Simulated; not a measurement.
Elements on the sites of an ideal bcc lattice, at a guessed lattice constant:

```
CELL_PARAMETERS angstrom
6.29792 0.00000 0.00000
0.00000 6.29792 0.00000
0.00000 0.00000 6.29792
ATOMIC_POSITIONS crystal
Al 0.00000 0.50000 0.00000
Al 0.50000 0.50000 0.50000
Al 0.25000 0.75000 0.75000
Si 0.50000 0.00000 0.00000
Si 0.00000 0.00000 0.50000
Si 0.25000 0.25000 0.25000
Si 0.50000 0.00000 0.50000
Si 0.75000 0.25000 0.25000
Si 0.00000 0.50000 0.50000
Si 0.25000 0.25000 0.75000
Si 0.75000 0.75000 0.25000
Si 0.75000 0.25000 0.75000
Zn 0.00000 0.00000 0.00000
Zn 0.50000 0.50000 0.00000
Zn 0.25000 0.75000 0.25000
Zn 0.75000 0.75000 0.75000
```

Cell and atoms were relaxed without symmetry on coarser meshes and computed once more. All numbers below come from an electronic-structure code, DFT PBE, scalar-relativistic, plane waves, PAW.

Cutoff 420 eV; k points 5×6×5 on the computed 16-atom cell (Γ-centred); Gaussian smearing, width 0.10 eV; no spin polarisation.

The relaxation ran on 2×2×2 (shifted) and then 4×3×3 k points with a smearing of 0.1 eV, from sites shaken by 0.02 Å.

**Question.** What does the relaxation give?

**Answer.** A volume of 16.92 Å³/atom and no gap on the mesh. It lies 0.30 eV/atom above the elements' standard states (static lattices, no corrections for gases). The atoms leave their sites by 0.92 Å (root mean square) and 1.37 Å at most, and the cell stretches by up to 8.3 % at fixed volume, so the lattice hasn't survived.

```xyz
16
Lattice="6.2709 -0.0469 -0.0093 -0.0444 6.1707 -0.0780 -0.0019 -0.0769 6.9980" Properties=species:S:1:pos:R:3 pbc="T T T"
Al    0.9029    2.1018    6.7964
Al    2.2940    3.0038    3.0711
Al    1.0198    4.5428    5.5292
Si    3.6353    1.2482   -0.0195
Si    0.1100    0.1869    3.5197
Si    1.7957    0.7287    1.7527
Si    3.7456    0.7071    3.2787
Si    5.4468    1.7461    1.7236
Si    6.0707    3.3697    3.5475
Si    2.1041    0.5848    5.0482
Si    4.4903    4.7229    2.3882
Si    5.2003    1.6401    5.0955
Zn    5.1130    5.3324    6.8549
Zn    3.2063    3.6772    0.4764
Zn    0.8268    4.5666    1.2674
Zn    3.7519    4.0981    4.9704
```

The final mesh leaves forces up to 0.25 eV/Å and stresses up to 1.2 GPa: the relaxation ran on a coarser mesh, so the cell's shape, its bonds and its energy belong partly to that mesh.

Cost: 2 runs of about 7.7 core-minutes in all (earlier runs that led there not counted), on AMD EPYC 7R43 (Zen 3) (shared hosts).